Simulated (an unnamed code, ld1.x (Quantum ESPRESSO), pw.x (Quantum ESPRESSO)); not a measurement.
## aluminium: does the ultrasoft potential hold in the solid?

```
Element                 : Al
Generator               : ld1.x (Quantum ESPRESSO) 7.5
Type                    : ultrasoft
Functional              : PBEsol
Relativity              : scalar-relativistic
Frozen core             : [Ne]
Valence charge          : 3
Reference configuration : 3s2 3p1
Partial waves           : 3s (bound): rcut 1.45, rcutus 1.85 bohr; 3s channel at 1.15 Ry: rcut 1.45, rcutus 1.85 bohr; 3p (bound): rcut 2.05, rcutus 2.20 bohr; 3p channel at 0.1 Ry: rcut 2.05, rcutus 2.20 bohr; 3d channel at -0.1 Ry: rcut 1.70, rcutus 2.05 bohr
Local potential         : all-electron potential smoothed inside 1.40 bohr (lloc = -1)
Core correction         : Bessel-smoothed model core inside 1.45 bohr
Augmentation charge     : built from norm-conserving waves at rcut, not smoothed further
```

Crystal test: sc Al in pw.x 7.5, no spin, 12³ k-points, Fermi–Dirac smearing 0.01 Ry, cutoffs 40/600 Ry. The reference is all-electron LAPW (unnamed code) with the same functional, mesh and smearing; V0 and B0 come from Birch–Murnaghan fits to the pressures at five volumes. Errors are pseudo minus all-electron; Δ is the rms difference of the E(V) curves that follow from these fits, minima aligned, over ±6 % about the mean V0. Mesh and smearing are coarse, so the numbers serve the comparison and aren't converged zero-temperature values; the lattice is a test structure that the element need not adopt.

| V (Å³/atom) | P all-electron (GPa) | P pseudo (GPa) |
| --- | --- | --- |
| 18.674 | 3.64 | 3.48 |
| 19.166 | 1.80 | 1.66 |
| 19.657 | 0.19 | 0.06 |
| 20.148 | -1.23 | -1.34 |
| 20.640 | -2.47 | -2.57 |

All-electron: a0 = 2.702 Å (V0 = 19.72 Å³/atom), B0 = 59.6 GPa.

Pseudopotential: mean pressure error (GPa): -0.13; a0 (Å): 2.700; a0 error (%): -0.07; B0 error (%): -0.2; Δ (meV/atom): 0.5.

**Question.** At the middle volume, how do free energy and pressure move when the wave cutoff is lowered (ecutrho held at 600 Ry)?

**Answer.**

```tsv
cutoff (Ry)	shift of F (meV/atom)	shift of P (GPa)
18	+4.3	-0.04
24	+0.8	-0.02
32	+0.3	+0.00
```

The 8 pw.x runs together took about 50 s on one core of a shared server CPU.
